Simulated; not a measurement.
SbSCl (Janus 2H monolayer), relaxed with r2SCAN in a PAW code. The sheet's in-plane cell has a = 3.803 Å, b = 3.803 Å (γ = 120.0°), and its outermost atoms lie 3.42 Å apart along the normal. Sb is surrounded by 3 S at 2.67 Å and 3 Cl at 2.91 Å; S is surrounded by 3 Sb at 2.67 Å; Cl is surrounded by 3 Sb at 2.91 Å.

The axes x, y and z are those of this cell:
```
Sb S Cl
1.0
     3.80349    0.00000    0.00000
    -1.90175    3.29392    0.00000
     0.00000    0.00000   30.03914
Sb S Cl
1 1 1
Direct
  0.33333 0.66667 0.30385
  0.66667 0.33333 0.35449
  0.66667 0.33333 0.24048
```
Periodic in the plane only; c spans the vacuum.

Unstrained: With PBE the valence top lies at Γ–K (0.38 of the way from Γ) and the conduction bottom at M, 1.663 eV higher; the smallest vertical gap, at Γ–M (0.50 of the way from Γ), is 2.212 eV. The r2SCAN gap is indirect, 1.844 eV (Γ–K (0.38 of the way from Γ) to M), below the direct gap of 2.392 eV at Γ–M (0.50 of the way from Γ). With HSE06 the valence top lies at Γ–K (0.38 of the way from Γ) and the conduction bottom at M, 2.248 eV higher; the smallest vertical gap, at Γ–M (0.50 of the way from Γ), is 2.833 eV. Meshes: PBE 12×12×1, r2SCAN 12×12×1, HSE06 6×6×1. Strains are changes of length per length. After each strain the atoms were relaxed again with r2SCAN within the symmetry that the strain leaves, so tilts or polar shifts that break it weren't tested; points keep the names that they have in the unstrained zone. The calculation is spin-unpolarised, and the structure need not be a phase that has been made.

(1) Apply in-plane biaxial +2.5 %. How far does the gap move, against the unstrained cell?

(2) Estimate what in-plane biaxial -2.0 % does to the gap.

(3) Estimate what in-plane biaxial +3.0 % does to the gap.

(4) Order the strained cells by their HSE06 gap, smallest first.
A. in-plane biaxial +3.0 %
B. in-plane biaxial -2.0 %
C. in-plane biaxial +2.5 %

## Answers

(1) PBE: the gap goes from 1.663 to 1.840 eV (+0.177 eV); the edges go from Γ–K (0.38) → M to Γ–K (0.41) → M. r2SCAN: the gap goes from 1.844 to 2.025 eV (+0.181 eV); the edges go from Γ–K (0.38) → M to Γ–K (0.41) → M. HSE06: the gap goes from 2.248 to 2.448 eV (+0.200 eV); the edges go from Γ–K (0.38) → M to Γ–K (0.41) → M. The r2SCAN energy rises by 9.6 meV an atom.

(2) PBE: the gap goes from 1.663 to 1.508 eV (-0.155 eV); the edges go from Γ–K (0.38) → M to Γ–K (0.35) → M. r2SCAN: the gap goes from 1.844 to 1.686 eV (-0.158 eV); the edges go from Γ–K (0.38) → M to Γ–K (0.35) → M. HSE06: the gap goes from 2.248 to 2.073 eV (-0.175 eV); the edges go from Γ–K (0.38) → M to Γ–K (0.35) → M. The r2SCAN energy rises by 6.1 meV an atom.

(3) PBE: the gap goes from 1.663 to 1.872 eV (+0.209 eV); the edges go from Γ–K (0.38) → M to Γ–K (0.41) → M. r2SCAN: the gap goes from 1.844 to 2.057 eV (+0.213 eV); the edges go from Γ–K (0.38) → M to Γ–K (0.41) → M. HSE06: the gap goes from 2.248 to 2.483 eV (+0.235 eV); the edges go from Γ–K (0.38) → M to Γ–K (0.41) → M. The r2SCAN energy rises by 13.7 meV an atom.

(4) B (2.07 eV), C (2.45 eV), A (2.48 eV).

No spin-orbit coupling is included; it can move band edges with weight on the heavy atoms by tenths of an eV.

Where an edge lies off the special points, it is a point of the mesh or the k point where a search put PBE's edge or least direct gap, reused for the other functionals, whose own edges may lie a little apart.

The meshes of the hybrids are coarse, so their gaps aren't converged to the digits shown.

Wall times with 3 atoms in the input: PBE single point (4 runs), 12 to 15 s each; r2SCAN single point (4 runs), 24 to 33 s each; HSE06 single point (4 runs), 6 to 7.1 min each. They ran on 4 threads of Intel Xeon at 2.5 GHz (Skylake/Cascade Lake). Launch command: `dft run input.yaml --threads 4 --pin off --max-ram 5529MiB --backend cpu --events-out ev --progress --plain --runs-dir out`. This isn't a like-for-like benchmark. The hosts were shared with other jobs. The program was a development build.
